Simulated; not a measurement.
Method: DFT PBE, scalar-relativistic, plane waves, PAW, and for the lanthanide a 4f-in-core norm-conserving potential. Each cell gets a short relaxation within its symmetry: 690 eV, a coarse mesh through Γ, smearing of 0.2 eV, at most 16 steps to 0.08 eV/Å and 0.8 GPa. No spin polarisation. Energies are free energies per atom, good to about 0.1 eV/atom between metallic cells, end volumes are rough, and groups of ends are read at 0.1 Å.

Two unrelaxed guesses for Ho4Ti:

A.

```yaml
crystal:
  lattice:
    - [4.29715, 0.00000, 0.00000]
    - [0.00000, 4.29715, 0.00000]
    - [0.00000, 0.00000, 7.05053]
  atoms:
    - { symbol: Ho, position: [0.00000, 0.50000, 0.26471] }
    - { symbol: Ho, position: [0.50000, 0.00000, 0.26471] }
    - { symbol: Ho, position: [0.00000, 0.50000, 0.73529] }
    - { symbol: Ho, position: [0.50000, 0.00000, 0.73529] }
    - { symbol: Ti, position: [0.00000, 0.00000, 0.50000] }
```

B.

```yaml
crystal:
  lattice:
    - [4.75419, 0.00000, 0.00000]
    - [0.00000, 4.75419, 0.00000]
    - [0.00000, 0.00000, 6.18937]
  atoms:
    - { symbol: Ho, position: [0.00000, 0.50000, 0.26189] }
    - { symbol: Ho, position: [0.50000, 0.00000, 0.26189] }
    - { symbol: Ho, position: [0.00000, 0.50000, 0.73811] }
    - { symbol: Ho, position: [0.50000, 0.00000, 0.73811] }
    - { symbol: Ti, position: [0.00000, 0.00000, 0.00000] }
```

Problem. Compare their energies before and after the relaxation.

Solution. As given, B is lower by 0.32 eV/atom. Relaxed, both fall into the same structure. A goes from P4/mmm at 26.0 Å³/atom to P4/mmm at 32.7 Å³/atom and gains 0.43 eV/atom. B goes from P4/mmm at 28.0 Å³/atom to P4/mmm at 33.0 Å³/atom and gains 0.12 eV/atom. The closest pair in A goes from Ho–Ti at 2.71 Å to Ho–Ti at 2.98 Å. The closest pair in B goes from Ho–Ti at 2.88 Å to Ho–Ti at 2.99 Å. At the end, in A: Ho is surrounded by 2 Ti at 2.98 Å and 6 Ho at 3.40–3.46 Å; Ti is surrounded by 8 Ho at 2.98 Å. The lowest end among all the guesses of this search lies 0.34 eV/atom under the better of the two.

The lanthanide is trivalent by construction, without f bands, f moments or other valences.

Of two of the runs behind this (PBE cell relaxation; inputs of 5 atoms), the shorter took 45 s of wall time and the longer 47 s, on one thread of AMD EPYC 7R43 (Zen 3). Launch command: `dft run input.yaml --threads 1 --pin off --max-ram 2816MiB --backend cpu --events-out ev --progress --plain --runs-dir out`. The hosts were shared, so the times are rough. The program was a development build.
